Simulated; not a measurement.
Energy ranking of Mg₃ZnS₄ structures

Computed with DFT PBE, scalar-relativistic, plane waves, PAW. All cells share a 420 eV cutoff and Γ-centred k meshes spaced at most about 0.3 Å⁻¹ (2π included). No spin polarisation.

Energies over the elements count from the elements' standard structures at the same level, with no fitted energy shifts.

These are static total energies at zero pressure. Only the structures computed here compete, so a lower one can exist. Kohn–Sham gaps at this level usually fall short of measured ones. The reference form of S is held partly by dispersion forces, which this level lacks.

Invented guesses were relaxed alike, and ends that match in structure were merged. ΔE counts from the first row. Coordination counts S atoms around Mg and Zn (those within 1.25 times the shortest such distance or 1.15 times the sum of covalent radii). The ends were matched against large subsets of the Crystallography Open Database and the Materials Project, so a missing match doesn't prove that a structure is unreported.

```json
{"#": "1", "reached from": "Mg and Zn ordered on zinc blende sites", "type and space group": "P-43m (No. 215)", "atoms": "8", "Å³/atom": "22.4", "coordination": "Mg 4, Zn 4", "ΔE (meV/atom)": "0", "gap on mesh (eV)": "2.88", "in databases": "no match", "checks": "no imaginary mode at Γ (other wave vectors untested)"}
{"#": "2", "reached from": "Mg and Zn ordered on rock salt sites", "type and space group": "Pm-3m (No. 221)", "atoms": "8", "Å³/atom": "17.6", "coordination": "Mg 6, Zn 6", "ΔE (meV/atom)": "66", "gap on mesh (eV)": "0.11", "in databases": "no match", "checks": "no imaginary mode at Γ (other wave vectors untested)"}
{"#": "3", "reached from": "Mg and Zn ordered on rock salt sites", "type and space group": "I4/mmm (No. 139)", "atoms": "8", "Å³/atom": "17.6", "coordination": "Mg 6, Zn 6", "ΔE (meV/atom)": "67", "gap on mesh (eV)": "0.95", "in databases": "no match", "checks": "-"}
```

The lowest: Space group P-43m (No. 215), cubic, a = 5.635 Å. Around Mg lie 4 S at 2.46 Å; Zn is surrounded by 4 S at 2.38 Å; S has 1 Zn at 2.38 Å and 3 Mg at 2.46 Å. Its energy over the elements is −1.269 eV/atom. Whether it is stable depends on the other phases of the system, which aren't compared here. An observed structure of this formula, if there is one, may be missing.

```yaml
crystal:
  lattice:
    - [5.63491, 0.00000, 0.00000]
    - [0.00000, 5.63491, 0.00000]
    - [0.00000, 0.00000, 5.63491]
  atoms:
    - { symbol: Mg, position: [0.50000, 0.00000, 0.50000] }
    - { symbol: Mg, position: [0.50000, 0.50000, 0.00000] }
    - { symbol: Mg, position: [0.00000, 0.50000, 0.50000] }
    - { symbol: Zn, position: [0.00000, 0.00000, 0.00000] }
    - { symbol: S, position: [0.24410, 0.75590, 0.75590] }
    - { symbol: S, position: [0.24410, 0.24410, 0.24410] }
    - { symbol: S, position: [0.75590, 0.75590, 0.24410] }
    - { symbol: S, position: [0.75590, 0.24410, 0.75590] }
```

The second: Space group Pm-3m (No. 221), cubic, a = 5.202 Å. Around Mg lie 6 S at 2.60 Å; Zn has 6 S at 2.60 Å; S on a site of symmetry 4/mmm is surrounded by 2 Zn at 2.60 Å and 4 Mg at 2.60 Å; S on a site of symmetry m-3m has 6 Mg at 2.60 Å. Counting S atoms around Mg and Zn, the first has Mg 4, Zn 4 and the second has Mg 6, Zn 6. Shaken at random and relaxed again, row 1 came back. Shaken at random and relaxed again, row 2 came back. Cells without such a test can be saddle points.

```cif
data_structure
_symmetry_space_group_name_H-M 'Pm-3m'
_symmetry_Int_Tables_number 221
_cell_length_a 5.2015
_cell_length_b 5.2015
_cell_length_c 5.2015
_cell_angle_alpha 90.000
_cell_angle_beta 90.000
_cell_angle_gamma 90.000
_cell_volume 140.73
loop_
_atom_site_label
_atom_site_type_symbol
_atom_site_symmetry_multiplicity
_atom_site_Wyckoff_symbol
_atom_site_fract_x
_atom_site_fract_y
_atom_site_fract_z
_atom_site_occupancy
Mg1 Mg 3 d 0.00000 0.00000 0.50000 1
Zn1 Zn 1 b 0.50000 0.50000 0.50000 1
S1 S 3 c 0.50000 0.50000 0.00000 1
S2 S 1 a 0.00000 0.00000 0.00000 1
```

Some candidate types were left out of the draw beforehand, so a known form may be missing.
